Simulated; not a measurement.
The calculation used DFT PBE, scalar-relativistic, plane waves, PAW. All cells share a 420 eV cutoff and Γ-centred k meshes spaced at most about 0.3 Å⁻¹ (about 0.25 or finer for metals, 2π included). No spin polarisation.

Temperature and zero-point effects are left out.

Two forms of Al₂BAs₃ were relaxed alike.

1.

```
Al B As
1.0
    -1.89933    1.89933    8.37190
     1.89933   -1.89933    8.37190
     1.89933    1.89933   -8.37190
Al B As
2 1 3
Direct
  0.34017 0.34017 0.00000
  0.65983 0.65983 0.00000
  0.00000 0.00000 0.00000
  0.43187 0.93187 0.50000
  0.75000 0.25000 0.50000
  0.06813 0.56813 0.50000
```

2.

```
Al B As
1.0
     3.58320    0.00000    0.00000
     0.00000    3.58320    0.00000
     0.00000    0.00000    8.10805
Al B As
2 1 3
Direct
  0.00000 0.00000 0.91568
  0.50000 0.50000 0.50763
  0.50000 0.50000 0.24064
  0.00000 0.00000 0.60727
  0.00000 0.00000 0.23995
  0.50000 0.50000 0.98882
```

**Question.** Which is lower in energy, and by how much?

**Answer.** Cell 1 is lower, by 0.35 eV/atom. Cell 1 has Al and B ordered on zinc blende sites, space group I-4m2 (No. 119), 20.1 Å³/atom and a gap of 0.84 eV on its mesh; cell 2 has space group P4mm (No. 99), 17.4 Å³/atom and no gap. The shortest distance is 2.22 Å (B–As) in cell 1 and 2.04 Å (B–As) in cell 2. The lower one is the more open, so pressure narrows the difference. In cell 1, Al has 4 As at 2.43–2.44 Å; B has 4 As at 2.22 Å; As on a site of symmetry 2mm is surrounded by 2 B at 2.22 Å and 2 Al at 2.44 Å; 1 more site not described. In cell 2, Al on its first site is surrounded by 6 As at 2.50–2.63 Å; around B lie 1 As at 2.04 Å, 1 Al at 2.16 Å and 4 As at 2.53 Å; around As on its first site lie 1 Al at 2.50 Å, 4 Al at 2.66 Å and 1 As at 2.98 Å; 3 more sites not described. Both come from invented guesses. Shaken at random and relaxed again, cell 1 came back.

Kohn–Sham gaps at this level usually fall short of measured ones. Cells without such a test can be saddle points.
